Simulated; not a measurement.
Method: DFT PBE, scalar-relativistic, plane waves, PAW. Settings: cutoff 420 eV, Γ-centred meshes spaced at most about 0.3 Å⁻¹, and about 0.25 Å⁻¹ or finer for metals (2π included), Gaussian smearing. No spin polarisation in the final relaxations.

Temperature and zero-point effects are left out.

Compare these two cells of Hf₃SnS₈, each relaxed at this level.

A. Space group R-3m (No. 166), trigonal, a = 7.361 Å, c = 18.319 Å. Hf has 6 S at 2.56–2.57 Å; around Sn lie 6 S at 2.61 Å; S on a site of symmetry m has 2 Hf at 2.57 Å and 1 Sn at 2.61 Å; S on a site of symmetry 3m has 3 Hf at 2.56 Å.

B. Space group P3m1 (No. 156), trigonal, a = 3.664 Å, c = 27.754 Å. Hf on its first site is surrounded by 6 S at 2.56 Å; around Hf on its second site lie 6 S at 2.56 Å; Hf on its third site has 6 S at 2.56 Å; Sn has 6 S at 2.59 Å; S on its first site is surrounded by 3 Hf at 2.56 Å; 7 more sites not described.

Question: Which would you expect to be lower, and how large is the difference?

Answer: B is lower, by 56 meV/atom. A has space group R-3m (No. 166), 23.9 Å³/atom and no gap on its mesh; B has space group P3m1 (No. 156), 26.9 Å³/atom and a gap of 1.21 eV. Both come from invented guesses.

No dispersion correction is applied, so the spacing and binding between layers, chains or molecules are poorly described (P3m1), and this can change margins and order among such cells. These runs have no spin–orbit coupling, which can matter for Hf. Kohn–Sham gaps at this level usually fall short of measured ones. The zero gap of R-3m may come from the functional, which often closes small gaps. Cells relaxed within their symmetry can be saddle points.

Run times: of two of the runs behind this (PBE cell relaxation; inputs of 12 atoms), the shorter took 9.6 min of wall time and the longer 12 min, on one thread of Intel Xeon at 2.5 GHz (Skylake/Cascade Lake). Launch command: `dft run input.yaml --threads 1 --pin off --max-ram 2560MiB --backend cpu --events-out ev --progress --plain --runs-dir out`. The hosts were shared with other jobs. The program was a development build.
